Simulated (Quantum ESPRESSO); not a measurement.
# Simulated XPS, UPS and emission spectra of Li2O, part 7 of 21

Wanted: projected DOS of Li2O, weighted into photoemission and X-ray emission spectra, at several levels of theory.

Quantum ESPRESSO 7.5; DFT, PBE, plane waves, ultrasoft GBRV pseudopotentials, scalar-relativistic (the session's first sound run).

So far. Step 5 (The base run: bands): The path shows an indirect gap of 5.01 eV (valence top at Γ, conduction bottom at X). The least direct gap is 5.32 eV. Step 6 (With PBEsol: self-consistent run): At this level the gap is 4.86 eV on the k-mesh of the self-consistent run, which can miss the band edges.

## (8) Projected DOS and spectra

Level of this step: DFT, PBEsol, plane waves, ultrasoft GBRV pseudopotentials, scalar-relativistic (Quantum ESPRESSO).

projwfc.x splits the states by atom and shell, which the spectra need, since each shell has its own cross section.

Contents of projwfc.in:

```
&projwfc
  prefix = 'pes'
  outdir = './tmp'
  filpdos = 'pes'
  ngauss = 0
  degauss = 0.00735
  DeltaE = 0.05
  Emin = -23.04
  Emax = 16.96
/
```

On the command line:

```
$ OMP_NUM_THREADS=1 mpirun -n 4 projwfc.x -nk 4 -in projwfc.in > projwfc.out
```

Log:

```text
[banner, memory and clock lines left out]
Program PROJWFC v.7.5 starts

          URL

     ./tmp/pes.save/

     IMPORTANT: XC functional enforced from input :
     Exchange-correlation= PBESOL
                           (   1   4  10   8   0   0   0)
     Any further DFT definition will be discarded
     Please, verify this is what you really want

     G-vector sticks info

     Check: negative core charge=   -0.000003

     Gaussian broadening (read from input): ngauss,degauss=   0    0.007350

     Calling projwave ....

  Problem Sizes
  natomwfc =           14
  nbnd     =           16
  nkstot   =          145
  npwx     =          725
  nkb      =           31

     Atomic states used for projection
     (read from pseudopotential files):

     state #   1: atom   1 (O  ), wfc  1 (l=0 m= 1)
     state #   2: atom   1 (O  ), wfc  2 (l=1 m= 1)
     state #   3: atom   1 (O  ), wfc  2 (l=1 m= 2)
     state #   4: atom   1 (O  ), wfc  2 (l=1 m= 3)
     state #   5: atom   2 (Li ), wfc  1 (l=0 m= 1)
     state #   6: atom   2 (Li ), wfc  2 (l=0 m= 1)
     state #   7: atom   2 (Li ), wfc  3 (l=1 m= 1)
     state #   8: atom   2 (Li ), wfc  3 (l=1 m= 2)
     state #   9: atom   2 (Li ), wfc  3 (l=1 m= 3)
     state #  10: atom   3 (Li ), wfc  1 (l=0 m= 1)
     state #  11: atom   3 (Li ), wfc  2 (l=0 m= 1)
     state #  12: atom   3 (Li ), wfc  3 (l=1 m= 1)
     state #  13: atom   3 (Li ), wfc  3 (l=1 m= 2)
     state #  14: atom   3 (Li ), wfc  3 (l=1 m= 3)

 k =   0.0000000000  0.0000000000  0.0000000000
==== e(   1) =   -39.55971 eV ====
     psi = 0.446*[#   5]+0.446*[#  10]+0.054*[#   6]+0.054*[#  11]
    |psi|^2 = 1.000
==== e(   2) =   -39.20419 eV ====
     psi = 0.451*[#   5]+0.451*[#  10]+0.049*[#   6]+0.049*[#  11]
    |psi|^2 = 1.000
==== e(   3) =   -12.60596 eV ====
     psi = 0.659*[#   1]+0.152*[#   6]+0.152*[#  11]+0.019*[#   5]+0.019*[#  10]

    |psi|^2 = 1.000
==== e(   4) =     2.71083 eV ====
     psi = 0.328*[#   2]+0.328*[#   3]+0.328*[#   4]+0.001*[#   7]+0.001*[#   8]
          +0.001*[#   9]+0.001*[#  12]+0.001*[#  13]+0.001*[#  14]
    |psi|^2 = 0.990
==== e(   5) =     2.71083 eV ====
     psi = 0.328*[#   2]+0.328*[#   3]+0.328*[#   4]+0.001*[#   7]+0.001*[#   8]
          +0.001*[#   9]+0.001*[#  12]+0.001*[#  13]+0.001*[#  14]
    |psi|^2 = 0.990
==== e(   6) =     2.71083 eV ====
     psi = 0.328*[#   2]+0.328*[#   3]+0.328*[#   4]+0.001*[#   7]+0.001*[#   8]
          +0.001*[#   9]+0.001*[#  12]+0.001*[#  13]+0.001*[#  14]
    |psi|^2 = 0.990
==== e(   7) =     7.92863 eV ====
     psi = 0.332*[#   1]+0.290*[#   6]+0.290*[#  11]+0.034*[#   5]+0.034*[#  10]

    |psi|^2 = 0.980
==== e(   8) =    14.58744 eV ====
     psi = 0.159*[#   7]+0.159*[#   8]+0.159*[#   9]+0.159*[#  12]+0.159*[#  13]
          +0.159*[#  14]
    |psi|^2 = 0.957
==== e(   9) =    14.58744 eV ====
     psi = 0.159*[#   7]+0.159*[#   8]+0.159*[#   9]+0.159*[#  12]+0.159*[#  13]
          +0.159*[#  14]
    |psi|^2 = 0.957
==== e(  10) =    14.58744 eV ====
     psi = 0.159*[#   7]+0.159*[#   8]+0.159*[#   9]+0.159*[#  12]+0.159*[#  13]
          +0.159*[#  14]
    |psi|^2 = 0.957
==== e(  11) =    21.65842 eV ====
     psi = 0.104*[#   7]+0.104*[#   8]+0.104*[#   9]+0.104*[#  12]+0.104*[#  13]
          +0.104*[#  14]
    |psi|^2 = 0.625
==== e(  12) =    21.65842 eV ====
     psi = 0.104*[#   7]+0.104*[#   8]+0.104*[#   9]+0.104*[#  12]+0.104*[#  13]
          +0.104*[#  14]
    |psi|^2 = 0.625
==== e(  13) =    21.65842 eV ====
     psi = 0.104*[#   7]+0.104*[#   8]+0.104*[#   9]+0.104*[#  12]+0.104*[#  13]
          +0.104*[#  14]
    |psi|^2 = 0.625
==== e(  14) =    24.02182 eV ====

    |psi|^2 = 0.000
==== e(  15) =    24.02182 eV ====

    |psi|^2 = 0.000
==== e(  16) =    30.43465 eV ====
     psi = 0.008*[#   1]+0.004*[#   6]+0.004*[#  11]
    |psi|^2 = 0.017

 k =   0.0441941738  0.0441941738 -0.0441941738
[...]
psi = 0.443*[#   5]+0.443*[#  10]+0.044*[#   6]+0.044*[#  11]+0.004*[#   7]
          +0.004*[#   8]+0.004*[#   9]+0.004*[#  12]+0.004*[#  13]+0.004*[#  14]

[...]
psi = 0.451*[#   5]+0.451*[#  10]+0.047*[#   6]+0.047*[#  11]
[...]
psi = 0.660*[#   1]+0.140*[#   6]+0.140*[#  11]+0.019*[#   5]+0.019*[#  10]
          +0.004*[#   7]+0.004*[#   8]+0.004*[#   9]+0.004*[#  12]+0.004*[#  13]
          +0.004*[#  14]
[...]
psi = 0.317*[#   2]+0.317*[#   3]+0.317*[#   4]+0.008*[#   6]+0.008*[#  11]
          +0.006*[#   1]+0.003*[#   7]+0.003*[#   8]+0.003*[#   9]+0.003*[#  12]
          +0.003*[#  13]+0.003*[#  14]+0.001*[#   5]+0.001*[#  10]
[...]
psi = 0.327*[#   2]+0.327*[#   3]+0.327*[#   4]+0.002*[#   7]+0.002*[#   8]
          +0.002*[#   9]+0.002*[#  12]+0.002*[#  13]+0.002*[#  14]
[...]
psi = 0.327*[#   2]+0.327*[#   3]+0.327*[#   4]+0.002*[#   7]+0.002*[#   8]
          +0.002*[#   9]+0.002*[#  12]+0.002*[#  13]+0.002*[#  14]
[...]
+0.009*[#   7]+0.009*[#   8]+0.009*[#   9]+0.009*[#  12]+0.009*[#  13]
          +0.009*[#  14]+0.007*[#   2]+0.007*[#   3]+0.007*[#   4]
[...]
+0.157*[#  14]+0.004*[#   2]+0.004*[#   3]+0.004*[#   4]
[...]
+0.159*[#  14]
[...]
+0.159*[#  14]
[...]
+0.102*[#  14]
[...]
+0.102*[#  14]
[...]
+0.086*[#  14]+0.032*[#   6]+0.032*[#  11]
[...]
+0.004*[#  14]
[...]
+0.004*[#  14]
[...]
+0.040*[#  14]+0.004*[#   1]+0.004*[#   6]+0.004*[#  11]+0.003*[#   2]
          +0.003*[#   3]+0.003*[#   4]+0.002*[#   5]+0.002*[#  10]
[...]
k =   0.0883883476  0.0883883476 -0.0883883476
[...]
+0.013*[#   8]+0.013*[#   9]+0.013*[#  12]+0.013*[#  13]+0.013*[#  14]

[...]
+0.001*[#   8]+0.001*[#   9]+0.001*[#  12]+0.001*[#  13]+0.001*[#  14]

[...]
+0.012*[#   7]+0.012*[#   8]+0.012*[#   9]+0.012*[#  12]+0.012*[#  13]
          +0.012*[#  14]
[...]
+0.017*[#   1]+0.008*[#   7]+0.008*[#   8]+0.008*[#   9]+0.008*[#  12]
          +0.008*[#  13]+0.008*[#  14]+0.004*[#   5]+0.004*[#  10]
[...]
+0.004*[#   9]+0.004*[#  12]+0.004*[#  13]+0.004*[#  14]
[...]
+0.004*[#   9]+0.004*[#  12]+0.004*[#  13]+0.004*[#  14]
[...]
+0.027*[#   7]+0.027*[#   8]+0.027*[#   9]+0.027*[#  12]+0.027*[#  13]
[...]
+0.021*[#   9]+0.021*[#  12]+0.021*[#  13]+0.021*[#  14]+0.017*[#   5]
[...]
k =   0.1767766953  0.1767766953 -0.1767766953
[...]
k =   0.2209708691  0.2209708691 -0.2209708691
[...]
+0.022*[#  12]+0.022*[#  13]+0.022*[#  14]
[...]
k =   0.2651650429  0.2651650429 -0.2651650429
[...]
+0.002*[#  13]+0.002*[#  14]
[...]
k =   0.3093592168  0.3093592168 -0.3093592168
[...]
k =  -0.3535533906 -0.3535533906  0.3535533906
[...]
+0.002*[#   2]+0.002*[#   3]+0.002*[#   4]
[...]
+0.024*[#  11]+0.015*[#   5]+0.015*[#  10]
[...]
+0.022*[#  11]+0.006*[#   5]+0.006*[#  10]
[...]
k =   0.0883883476  0.0000000000  0.0000000000
[...]
psi = 0.452*[#   5]+0.452*[#  10]+0.047*[#   6]+0.047*[#  11]
[...]
+0.008*[#   1]+0.001*[#   5]+0.001*[#  10]
[...]
+0.160*[#  14]+0.001*[#   5]+0.001*[#  10]
[...]
+0.001*[#  12]+0.001*[#  13]+0.001*[#  14]
[...]
k =   0.1325825215  0.0441941738 -0.0441941738
[...]
+0.002*[#  11]+0.001*[#   1]
[...]
+0.002*[#  11]+0.001*[#   5]+0.001*[#  10]
[...]
k =   0.1767766953  0.0883883476 -0.0883883476
[...]
+0.002*[#  11]+0.001*[#   1]
[...]
k =   0.2209708691  0.1325825215 -0.1325825215
[...]
+0.005*[#   2]+0.005*[#   3]+0.005*[#   4]
[...]
k =   0.2651650429  0.1767766953 -0.1767766953
[...]
+0.022*[#  12]+0.022*[#  13]+0.022*[#  14]
[...]
+0.005*[#   4]+0.004*[#   5]+0.004*[#  10]
[...]
k =   0.3093592168  0.2209708691 -0.2209708691
[...]
+0.020*[#  12]+0.020*[#  13]+0.020*[#  14]
[...]
+0.004*[#   3]+0.004*[#   4]
[...]
+0.005*[#   4]+0.002*[#   5]+0.002*[#  10]
[...]
k =   0.3535533906  0.2651650429 -0.2651650429
[...]
+0.002*[#  13]+0.002*[#  14]
[...]
+0.003*[#   4]+0.002*[#   5]+0.002*[#  10]
[...]
+0.024*[#  11]+0.014*[#   5]+0.014*[#  10]
[...]
+0.017*[#  11]+0.001*[#   1]
[...]
+0.002*[#  13]+0.002*[#  14]
[...]
+0.025*[#   3]+0.025*[#   4]
[...]
+0.008*[#  11]+0.004*[#   1]
[...]
+0.005*[#  14]+0.002*[#   1]
[...]
psi = 0.002*[#   2]+0.002*[#   3]+0.002*[#   4]
[...]
psi = 0.452*[#   5]+0.452*[#  10]+0.045*[#   6]+0.045*[#  11]
[...]
k =   0.1767766953  0.0000000000  0.0000000000
[...]
+0.001*[#   6]+0.001*[#  11]
[...]
k =   0.2209708691  0.0441941738 -0.0441941738
[...]
+0.006*[#  11]+0.003*[#   1]
[...]
+0.007*[#  11]+0.002*[#   1]
[...]
k =   0.2651650429  0.0883883476 -0.0883883476
[...]
+0.006*[#  14]+0.004*[#   1]
[...]
+0.084*[#  14]+0.003*[#   2]+0.00
[... cut ...]
.020*[#   9]+0.020*[#  12]+0.020*[#  13]+0.020*[#  14]+0.002*[#   6]
[...]
+0.025*[#  11]+0.005*[#   1]
[...]
+0.003*[#   4]+0.001*[#   1]
[...]
k =   0.4419417382  0.1767766953 -0.0000000000
[...]
k =  -0.2209708691 -0.4861359121  0.6629126074
[...]
+0.038*[#   4]+0.003*[#   1]
[...]
+0.004*[#   6]+0.004*[#  11]
[...]
+0.001*[#   4]
[...]
k =  -0.1767766953 -0.4419417382  0.6187184335
[...]
+0.001*[#   2]+0.001*[#   3]+0.001*[#   4]
[...]
+0.003*[#  10]
[...]
+0.010*[#  11]
[...]
+0.007*[#   5]+0.007*[#  10]+0.001*[#   6]+0.001*[#  11]
[...]
+0.016*[#   3]+0.016*[#   4]+0.001*[#   5]+0.001*[#  10]
[...]
+0.045*[#   4]+0.002*[#   1]
[...]
+0.042*[#   4]+0.002*[#   1]
[...]
+0.003*[#   2]+0.003*[#   3]+0.003*[#   4]+0.001*[#   1]
[...]
+0.005*[#   2]+0.005*[#   3]+0.005*[#   4]+0.002*[#   1]
[...]
+0.006*[#   4]+0.004*[#   1]
[...]
+0.001*[#   2]+0.001*[#   3]+0.001*[#   4]
[...]
+0.001*[#   3]+0.001*[#   4]
[...]
k =  -0.1325825215 -0.3977475644  0.5745242597
[...]
+0.002*[#   2]+0.002*[#   3]+0.002*[#   4]
[...]
+0.001*[#   2]+0.001*[#   3]+0.001*[#   4]
[...]
+0.002*[#  10]
[...]
+0.017*[#  11]+0.007*[#   5]+0.007*[#  10]
[...]
+0.017*[#  14]+0.003*[#   5]+0.003*[#  10]+0.002*[#   1]
[...]
+0.005*[#  11]
[...]
+0.004*[#   5]+0.004*[#  10]+0.002*[#   6]+0.002*[#  11]
[...]
+0.007*[#   3]+0.007*[#   4]+0.003*[#   5]+0.003*[#  10]
[...]
+0.043*[#   4]+0.004*[#   1]
[...]
+0.046*[#   4]
[...]
==== e(  11) =    19.98289 eV ====
     psi = 0.193*[#   6]+0.193*[#  11]+0.080*[#   7]+0.080*[#   8]+0.080*[#   9]
          +0.080*[#  12]+0.080*[#  13]+0.080*[#  14]+0.008*[#   5]+0.008*[#  10]
          +0.003*[#   1]+0.003*[#   2]+0.003*[#   3]+0.003*[#   4]
    |psi|^2 = 0.898
==== e(  12) =    21.06928 eV ====
     psi = 0.104*[#   7]+0.104*[#   8]+0.104*[#   9]+0.104*[#  12]+0.104*[#  13]
          +0.104*[#  14]+0.101*[#   6]+0.101*[#  11]+0.006*[#   5]+0.006*[#  10]
          +0.005*[#   2]+0.005*[#   3]+0.005*[#   4]
    |psi|^2 = 0.855
==== e(  13) =    25.64721 eV ====
     psi = 0.023*[#   6]+0.023*[#  11]+0.006*[#   2]+0.006*[#   3]+0.006*[#   4]
          +0.005*[#   7]+0.005*[#   8]+0.005*[#   9]+0.005*[#  12]+0.005*[#  13]
          +0.005*[#  14]
    |psi|^2 = 0.100
==== e(  14) =    27.40033 eV ====
     psi = 0.120*[#   6]+0.120*[#  11]+0.075*[#   7]+0.075*[#   8]+0.075*[#   9]
          +0.075*[#  12]+0.075*[#  13]+0.075*[#  14]+0.009*[#   5]+0.009*[#  10]
          +0.001*[#   1]
    |psi|^2 = 0.712
==== e(  15) =    28.55129 eV ====
     psi = 0.098*[#   6]+0.098*[#  11]+0.049*[#   7]+0.049*[#   8]+0.049*[#   9]
          +0.049*[#  12]+0.049*[#  13]+0.049*[#  14]+0.005*[#   5]+0.005*[#  10]

    |psi|^2 = 0.502
==== e(  16) =    28.61251 eV ====
     psi = 0.021*[#   7]+0.021*[#   8]+0.021*[#   9]+0.021*[#  12]+0.021*[#  13]
          +0.021*[#  14]+0.013*[#   6]+0.013*[#  11]+0.003*[#   1]+0.002*[#   2]
          +0.002*[#   3]+0.002*[#   4]
    |psi|^2 = 0.165

 k =  -0.0883883476 -0.3535533906  0.5303300859
==== e(   1) =   -39.37661 eV ====
     psi = 0.466*[#   5]+0.466*[#  10]+0.008*[#   7]+0.008*[#   8]+0.008*[#   9]
          +0.008*[#  12]+0.008*[#  13]+0.008*[#  14]+0.008*[#   6]+0.008*[#  11]
          +0.001*[#   2]+0.001*[#   3]+0.001*[#   4]
    |psi|^2 = 1.000
==== e(   2) =   -39.35101 eV ====
     psi = 0.473*[#   5]+0.473*[#  10]+0.011*[#   6]+0.011*[#  11]+0.004*[#   7]
          +0.004*[#   8]+0.004*[#   9]+0.004*[#  12]+0.004*[#  13]+0.004*[#  14]
          +0.002*[#   2]+0.002*[#   3]+0.002*[#   4]
    |psi|^2 = 1.000
```

The job ended after 1.1 s (4 MPI ranks of Arm Neoverse V1, shared host).

This step gave:

* gap from the DOS mesh: 4.857 eV
* share of occupied states in no projected shell: 0.0018 of the occupied states in the window

Simulated valence spectra by photon energy, shown to 13 eV, since a deeper line would dwarf them at some energies; the 100 % can be that line's tail at the edge; this run's widths, added to any smearing of the DOS itself: Gaussian 0.1 eV, Lorentzian 0.05 eV plus 0.08 an eV of depth. Intensity against binding energy, zero at the valence-band maximum; values in % of the maximum within 13 eV:

```
binding energy (eV)  21.2 eV  60 eV  1486.7 eV  2150 eV  5950 eV
               -1.0    0.918  0.935       1.53     1.77     2.84
               -0.5     1.81   1.83       2.47     2.72     3.79
                0.0     19.1   19.1       19.3     19.4     18.4
                0.5     92.7   92.8       91.8     91.4     82.9
                1.0     97.8   97.6       98.9     99.5     94.8
                1.5     64.6   64.3       69.2     71.2     75.6
                2.0     41.5   41.2       47.8     50.5     59.9
                2.5     27.1   26.8       29.7     30.9     34.4
                3.0     4.68   4.66       5.94     6.46     8.54
                3.5     1.46   1.49       2.70     3.19     5.37
                4.0    0.793  0.827       2.09     2.61     4.95
                4.5    0.511  0.552       1.92     2.47     5.02
                5.0    0.361  0.407       1.89     2.50     5.29
                5.5    0.270  0.322       1.96     2.63     5.71
                6.0    0.210  0.269       2.08     2.82     6.25
                6.5    0.168  0.235       2.26     3.09     6.92
                7.0    0.138  0.213       2.49     3.42     7.74
                7.5    0.115  0.201       2.79     3.84     8.73
                8.0   0.0980  0.196       3.15     4.36     9.96
                8.5   0.0843  0.198       3.61     5.01     11.5
                9.0   0.0732  0.206       4.20     5.83     13.4
                9.5   0.0643  0.221       4.95     6.88     15.8
               10.0   0.0569  0.246       5.93     8.25     19.0
               10.5   0.0507  0.282       7.24     10.1     23.3
               11.0   0.0454  0.336       9.06     12.6     29.1
               11.5        -  0.415       11.7     16.2     37.5
               12.0        -  0.537       15.5     21.7     50.1
               12.5        -  0.734       21.7     30.3     70.1
```

Spectra as before, but with a recipe of its own (widths, and in some runs the light), which changes peak heights and what is resolved: Gaussian 0.1 eV, Lorentzian 0.05 eV plus 0.08 times the binding energy, unpolarised light, analyser at 54.7°, Fermi edge at 20 K; some photon energies differ too.

The two runs compared:

```
                  quantity  this run  base run  difference
gap from the DOS mesh (eV)     4.857     5.013      -0.156
```

One result that differs is the gap from the DOS mesh, 4.86 eV against 5.01 eV.

(Part 7 of 21 ends here.)

[Logs are printed without paths, hosts, clocks, repeated set-up lines and the standing remarks that a program may print on its own settings, such as how far it seeks lower states.]

[Hosts, paths, dates, database ids (printed as entryN), source tags and the programs' standing remarks are cut or masked in the printed files.]

[Maps of the electrostatic potential energy from the unnamed code leave out the sawtooth potential of an applied field or a dipole correction, so their vacuum need not be flat; work functions include it.]

[Peak lists hold at most the 14 tallest peaks of each spectrum; further lines can be left out.]
